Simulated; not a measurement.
## ⁹³Nb nuclear quadrupole resonance in MgNb2O6

Cell: an entry of the Crystallography Open Database (COD; perhaps a calculated or model structure), its atoms then relaxed with PBE in this cell.

Space group Pbcn (No. 60); a = 14.1875, b = 5.7001, c = 5.0331 Å.

| site | Wyckoff | site symmetry | x | y | z |
| --- | --- | --- | --- | --- | --- |
| Mg | 4c | .2. | 0.0000 | 0.1663 | 0.2500 |
| Nb | 8d | 1 | 0.1596 | 0.3159 | 0.7509 |
| O13 | 8d | 1 | 0.0950 | 0.3950 | 0.4279 |
| O21 | 8d | 1 | 0.0794 | 0.1139 | 0.9104 |
| O29 | 8d | 1 | 0.2556 | 0.1240 | 0.5788 |

One atom of each set is listed.

The numbers come from a DFT calculation (r2SCAN, plane waves and PAW, scalar-relativistic, 500 eV cutoff, Γ-centred 2×4×5 k-points, Fermi–Dirac smearing 0.02 eV).

⁹³Nb: I = 9/2, Q = -320.0 mb (year-2017 value). Static lattice, zero field.

Question: The simulated lines lie at 3.97, 4.49, 7.08, 8.46, 9.55 MHz. What are |C_Q|, η and |V_zz| at Nb?

Answer: For I = 9/2 and η = 0 the lines are |C_Q|/24 times 1, 2, 3 and 4; η shifts the lowest up most. At large η the states mix, and weaker lines appear at sums of the main ones; lines under 5 % of the strongest are left out. Here |C_Q| = 57.8 MHz, η = 0.32 and |V_zz| = 7.46 × 10²¹ V/m². The calculation gives V_zz positive; the lines don't show the sign. The site has 6 O at 1.81–2.30 Å.

Without spin–orbit coupling (the program notes it for Nb) the gradients can shift by some per cent, and by up to a factor of two, as the program warns.

The run behind this (36 atoms in its input) took 5.9 min on one thread of Arm Neoverse V1. Command: `dft run input.yaml --threads 1 --pin off --max-ram 3072MiB --backend cpu --events-out ev --progress --plain --runs-dir out`. The host was shared, and the program was a development build.
